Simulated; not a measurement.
Molecular dynamics on a 2×2×1 supercell (16 atoms) of LaScN2 (ordering on wurtzite), relaxed with r2SCAN. Forces come from PBE: a Nosé-Hoover thermostat at fixed volume, 200 K, steps of 1.5 fs. Classical nuclei, no spin polarisation; a few dozen steps show the first response, not equilibrium. The structure comes from a prototype and may be hypothetical.

```yaml
crystal:
  lattice:
    - [7.6397274686, 1.0e-10, 0.0]
    - [-3.8198637344, 6.6161980658, 0.0]
    - [0.0, 0.0, 5.7195678437]
  atoms:
    - { symbol: Sc, position: [0.1666666667, 0.3333333333, -0.0038927458] }
    - { symbol: La, position: [0.3333333333, 0.1666666667, 0.4764946961] }
    - { symbol: "N", position: [0.1666666667, 0.3333333333, 0.3522729652] }
    - { symbol: "N", position: [0.3333333333, 0.1666666667, 0.9251250845] }
    - { symbol: Sc, position: [0.1666666667, 0.8333333333, -0.0038927458] }
    - { symbol: La, position: [0.3333333333, 0.6666666667, 0.4764946961] }
    - { symbol: "N", position: [0.1666666667, 0.8333333333, 0.3522729652] }
    - { symbol: "N", position: [0.3333333333, 0.6666666667, 0.9251250845] }
    - { symbol: Sc, position: [0.6666666667, 0.3333333333, -0.0038927458] }
    - { symbol: La, position: [0.8333333333, 0.1666666667, 0.4764946961] }
    - { symbol: "N", position: [0.6666666667, 0.3333333333, 0.3522729652] }
    - { symbol: "N", position: [0.8333333333, 0.1666666667, 0.9251250845] }
    - { symbol: Sc, position: [0.6666666667, 0.8333333333, -0.0038927458] }
    - { symbol: La, position: [0.8333333333, 0.6666666667, 0.4764946961] }
    - { symbol: "N", position: [0.6666666667, 0.8333333333, 0.3522729652] }
    - { symbol: "N", position: [0.8333333333, 0.6666666667, 0.9251250845] }
kpoints:
  mp_grid: { grid: [3, 3, 2] }
hamiltonian:
  xc: pbe
scf:
  occupations: { method: fermi_dirac, width: 0.02 }
md:
  ensemble: nvt_nose_hoover
  temperature: 200
  timestep: 1.5
  n_steps: 20
  initial_velocities: maxwell_boltzmann
  seed: 996
```

Run as `dft run input.yaml --threads 4 --pin off --max-ram 3686MiB --backend cpu --events-out ev --progress --plain --runs-dir out`. It took 2.8 min on 4 threads of Arm Neoverse N1 (shared host), load about 0.9 per core; peak host memory 0.99 GiB.

**Question.** How do temperature and energy develop?

**Answer.** The temperature starts at 200 K, is lowest at step 15 (56 K, 22.5 fs) and ends at 78 K. The thermostat hasn't had time to restore it. The atoms start on their lattice sites with kinetic energy alone, so much of it first passes into potential energy. By the last step the atoms have moved 0.07 Å in the root mean square, the drift of the whole cell taken out, 0.13 Å at most.
```
step  t (fs)  T (K)  free energy F from step 0 (meV/atom)  kinetic energy (meV/atom)  largest force (eV/Å)
   0       0    200                                   0.0                       24.2                  0.10
   1     1.5    198                                   0.3                       24.0                  0.21
   2       3    192                                   1.0                       23.3                  0.33
   3     4.5    183                                   2.1                       22.2                  0.44
   4       6    171                                   3.5                       20.7                  0.55
   5     7.5    157                                   5.2                       19.0                  0.65
   6       9    142                                   7.1                       17.2                  0.74
   7    10.5    126                                   9.1                       15.2                  0.81
   8      12    110                                  11.0                       13.3                  0.88
   9    13.5     95                                  12.7                       11.6                  0.92
  10      15     83                                  14.3                       10.0                  0.95
  11    16.5     72                                  15.6                        8.7                  0.96
  12      18     64                                  16.6                        7.8                  0.96
  13    19.5     59                                  17.2                        7.1                  0.94
  14      21     56                                  17.6                        6.8                  0.92
  15    22.5     56                                  17.6                        6.8                  0.90
  16      24     58                                  17.4                        7.1                  0.86
  17    25.5     62                                  16.9                        7.5                  0.82
  18      27     67                                  16.4                        8.1                  0.78
  19    28.5     72                                  15.7                        8.8                  0.77
  20      30     78                                  15.0                        9.5                  0.76
```

Positions (Å) and forces (eV/Å) at step 20:
```
Sc  -0.012   2.254  -0.034     0.250  -0.198  -0.122
La   1.895   1.077   2.701     0.514   0.480   0.277
N    0.042   2.235   1.976    -0.320   0.001   0.033
N    1.924   1.156   5.281    -0.295  -0.268   0.057
Sc  -1.917   5.464  -0.015    -0.221   0.448  -0.381
La  -0.018   4.426   2.751     0.606  -0.166  -0.074
N   -1.863   5.490   2.013    -0.387   0.095  -0.088
N   -0.058   4.500   5.279     0.251  -0.424   0.054
Sc   3.848   2.151  -0.015    -0.420   0.564  -0.058
La   5.764   1.076   2.715    -0.063   0.651   0.281
N    3.859   2.205   2.093    -0.196  -0.108  -0.408
N    5.687   1.097   5.254     0.372  -0.071   0.239
Sc   1.834   5.561  -0.024     0.409  -0.363  -0.280
La   3.833   4.441   2.750    -0.299  -0.600  -0.122
N    1.913   5.542   1.989    -0.207  -0.352   0.010
N    3.838   4.339   5.181     0.007   0.315   0.583
```
